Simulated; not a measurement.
The calculation used DFT PBE, scalar-relativistic, plane waves, PAW. Settings: cutoff 420 eV, Γ-centred meshes spaced at most about 0.3 Å⁻¹, and about 0.25 Å⁻¹ or finer for metals (2π included), Gaussian smearing. No spin polarisation.

All energies are static (0 K, no zero-point motion).

Two forms of TaBi2O5 were relaxed alike.

A.

```
CELL_PARAMETERS angstrom
2.00518 -6.22775 0.00000
2.00518 6.22775 0.00000
0.00000 0.00000 10.72538
ATOMIC_POSITIONS crystal
Ta 0.15541 0.84459 0.75000
Ta 0.84459 0.15541 0.25000
Bi 0.86422 0.13578 0.59191
Bi 0.86422 0.13578 0.90809
Bi 0.13578 0.86422 0.40809
Bi 0.13578 0.86422 0.09191
O 0.05352 0.94648 0.61552
O 0.05352 0.94648 0.88448
O 0.27624 0.72376 0.89008
O 0.27624 0.72376 0.60992
O 0.94648 0.05352 0.38448
O 0.94648 0.05352 0.11552
O 0.72376 0.27624 0.39008
O 0.72376 0.27624 0.10992
O 0.32012 0.67988 0.25000
O 0.67988 0.32012 0.75000
```

B.

```
CELL_PARAMETERS angstrom
-1.91672 1.91672 8.77959
1.91672 -1.91672 8.77959
1.91672 1.91672 -8.77959
ATOMIC_POSITIONS crystal
Ta 0.01054 0.01054 0.00000
Bi 0.34262 0.34262 0.00000
Bi 0.69025 0.69025 0.00000
O 0.11437 0.11437 0.00000
O 0.98367 0.48367 0.50000
O 0.48367 0.98367 0.50000
O 0.25995 0.75995 0.50000
O 0.75995 0.25995 0.50000
```

Problem. Which would you expect to be lower, and how large is the difference?

Solution. A is lower, by 35 meV/atom. A has space group Cmcm (No. 63), 16.7 Å³/atom and no gap on its mesh; B has space group I4mm (No. 107), 16.1 Å³/atom and no gap. Counting O atoms around Bi and Ta (those within 1.25 times the shortest such distance or 1.15 times the sum of covalent radii, 1.27 where that leaves under three; a plus sign parts nearer from farther groups), A has Ta 6, Bi 4+2 and B has Ta 5, Bi 4. In A, Ta is surrounded by 6 O at 1.92–2.13 Å; Bi is surrounded by 4 O at 2.29–2.45 Å and 2 O at 2.78–2.85 Å; O on a site of symmetry m is surrounded by 1 Ta at 1.92 Å and 2 Bi at 2.37–2.45 Å; 2 more sites not described. In B, around Ta lie 1 O at 1.82 Å and 4 O at 1.97 Å; Bi on its first site has 4 O at 2.40 Å; O on a site of symmetry 4mm is surrounded by 1 Ta at 1.82 Å; 3 more sites not described. Both come from invented guesses.

No dispersion correction is applied, so the spacing and binding between layers, chains or molecules are poorly described (I4mm), and this can change margins and order among such cells. These runs have no spin–orbit coupling, which can matter for Bi and Ta. In I4mm an odd number of electrons in the primitive cell allows no gap without spin; a larger cell or a magnetic state could open one. A magnetic state wasn't ruled out in cells without spin, among them I4mm. Cells relaxed within their symmetry can be saddle points.
